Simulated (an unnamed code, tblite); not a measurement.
## A script for KNaCl$_{2}$ (GFN1-xTB)

These are simulated results from tblite 0.8.0, not measurements. The cell was built from a prototype and was relaxed with r2SCAN in plane waves (unnamed code). It may be hypothetical. All runs are without spin polarisation.

It is trigonal, R-3m (No. 166); a = 4.186 Å, c = 20.834 Å in the conventional setting, 26.35 Å³ an atom. Na has 6 Cl at 2.87 Å; K has 6 Cl at 3.09 Å; Cl has 3 Na at 2.87 Å and 3 K at 3.09 Å.

tblite solves periodic systems at the zone centre alone, so the script builds a cluster of 3×3×1 conventional cells (108 atoms), which folds in a coarse mesh of k points.

Input script:

```python
import json
from ase import Atoms
from ase.build import make_supercell
from ase.units import Bohr, GPa, Hartree
from tblite.interface import Calculator

atoms = Atoms(['Na', 'K', 'Cl', 'Cl'],
              cell=[[2.093243, 1.208534, 6.944519], [-2.093243, 1.208534, 6.944519], [0.0, -2.417069, 6.944519]],
              scaled_positions=[[1.0, 0.0, -0.0], [0.5, 0.5, 0.5], [0.259284, 0.259284, 0.259284], [0.740716, 0.740716, 0.740716]],
              pbc=True)
cluster = make_supercell(atoms, [[3, -3, 0], [0, 3, -3], [1, 1, 1]])
calc = Calculator('GFN1-xTB', cluster.numbers, cluster.positions / Bohr, lattice=cluster.cell[:] / Bohr, periodic=cluster.pbc)
calc.set('temperature', 0.02 / Hartree)
calc.set('max-iter', 150)
res = calc.singlepoint()
levels = res.get('orbital-energies') * Hartree
nv = round(res.get('orbital-occupations').sum() / 2)
cells = len(cluster) // len(atoms)
out = {'energy_per_cell': res.get('energy') * Hartree / cells, 'homo': levels[nv - 1], 'lumo': levels[nv],
       'stress': (-res.get('virial') * Hartree / cluster.get_volume() / GPa).tolist(), 'charges': res.get('charges')[:len(atoms)].tolist(), 'electrons': 2 * nv / cells}
json.dump(out, open('results.json', 'w'))
for key, value in out.items():
    print(key, value)
```

Command: `python run.py`.

The log:

```
------------------------------------------------------------
  cycle        total energy    energy error   density error
------------------------------------------------------------
      1     -253.7201334733  -2.5324611E+02   5.6674919E-01
      2     -251.3354222168   2.3847113E+00   3.4918137E-01
      3      63.51834234841   3.1485376E+02   9.4161250E-01
      4     -249.4588575423  -3.1297720E+02   1.3687023E-01
      5     -252.0988395024  -2.6399820E+00   9.6973520E-02
      6     -254.4739543500  -2.3751148E+00   3.8890197E-02
      7     -254.4029179547   7.1036395E-02   4.1910524E-02
      8     -254.9113658810  -5.0844793E-01   3.0219166E-03
      9     -254.9145385854  -3.1727045E-03   7.8140546E-04
     10     -254.9143603477   1.7823775E-04   1.0402591E-03
     11     -254.9146279243  -2.6757663E-04   3.8060881E-04
     12     -254.9146744786  -4.6554274E-05   2.7316748E-05
     13     -254.9146746766  -1.9807339E-07   1.0611368E-06
------------------------------------------------------------

energy_per_cell -256.91043021859736
homo -0.698816062717201
lumo 3.248731216744865
stress [[-2.545981696403217, -0.003025829007588717, -6.092433750667274e-05], [-0.003025829007588736, -2.5494760322084926, -8.71292357530263e-05], [-6.0924337506666456e-05, -8.712923575302366e-05, -3.349172817702803]]
charges [0.7920770414252868, 0.5427700146677137, -0.6678962931377644, -0.667955864774235]
electrons 16.0
```

The cycle table is in hartree for the whole cluster, and the lines after it are in eV (the energy for one cell). The printed stress is in GPa and positive in compression, and the pressure is its mean diagonal.

GFN1-xTB gives a gap of 3.95 eV. On the same cell, plane-wave PBE (unnamed code, 8×8×8 k points and the special points) gives a gap of 5.10 eV and r2SCAN a gap of 5.79 eV; on shared hosts these took about 6.9 and 21 core-seconds on the 4-atom cell. Semilocal gaps usually lie below measured ones. xTB was fitted to molecules, so gaps, charges and pressures of solids can be far off, and the gap also depends on the size of the cluster.

The same script was run on cells scaled at fixed shape and fractional coordinates:

```tsv
volume (Å³/atom)	energy (meV/atom)	pressure (GPa, positive in compression)	gap (eV)
23.19	-43.0	-1.49	4.56
24.77	-25.3	-2.29	4.23
26.35	0.0	-2.81	3.95
27.93	29.6	-3.19	3.69
29.51	62.6	-3.48	3.47
```

The minimum lies beyond the smallest of these volumes.

xTB was fitted mostly to molecules, and a small cluster samples few k points, so gaps, pressures and kinks along a curve can be far from a solid's.
